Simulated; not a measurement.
## What a trial cell of MoP3 relaxes into

Method: DFT PBE, scalar-relativistic, plane waves, PAW. Cutoff 420 eV, Γ-centred k mesh, Gaussian smearing, no spin polarisation in the final step.

The start puts MoP3 on the BiF3 (D0_3) structure type (Fm-3m, No. 225), with Mo in place of Bi, P in place of F, at a guessed volume.

```
CELL_PARAMETERS angstrom
0.00000 3.36023 3.36023
3.36023 0.00000 3.36023
3.36023 3.36023 0.00000
ATOMIC_POSITIONS crystal
Mo 0.00000 0.00000 0.00000
P 0.50000 0.50000 0.50000
P 0.25000 0.25000 0.25000
P 0.75000 0.75000 0.75000
```

Cell and atoms relax at zero pressure; the relaxation can't lower the symmetry of the start. After a coarse first stage the cell is made exact in the group found at 0.06 Å.

Energies over the elements count from the elements' standard structures at the same level, with no empirical corrections.

(1) What does it relax into?

(2) What are its volume, energy, density and gap?

Answers

(1) It keeps Fm-3m (No. 225). The result has the BiF3 (D0_3) structure. Conventional cell: a = 6.055 Å. Mo has 8 P at 2.62 Å and 6 P at 3.03 Å; P on Wyckoff site b (1 atom of the primitive cell) has 8 P at 2.62 Å and 6 Mo at 3.03 Å; P on Wyckoff site c (2 atoms of the primitive cell) has 4 Mo at 2.62 Å, 4 P at 2.62 Å and 6 P at 3.03 Å.

Space group Fm-3m (No. 225). a = 6.055 Å, b = 6.055 Å, c = 6.055 Å, α = 90.00°, β = 90.00°, γ = 90.00°
| atom | site | symmetry | x | y | z |
| --- | --- | --- | --- | --- | --- |
| Mo | 4a | m-3m | 0.0000 | 0.0000 | 0.0000 |
| P | 4b | m-3m | 0.5000 | 0.0000 | 0.0000 |
| P | 8c | -43m | 0.2500 | 0.7500 | 0.7500 |

(2) The volume per atom is 13.88 Å³, the density is 5.65 g/cm³ and the energy over the elements is 0.35 eV/atom. The gap on the 14×14×14 mesh is 0 eV (a metal).

The final run used a 14×14×14 mesh on its 4-atom cell and 0.10 eV smearing. For metals, differences of a few meV/atom aren't resolved. Symmetry constrained the relaxation, so the result can be a saddle point.

Cost: 4 runs of about 0.25 core-minutes in all, on Intel Xeon 6975P-C (Granite Rapids) (shared hosts).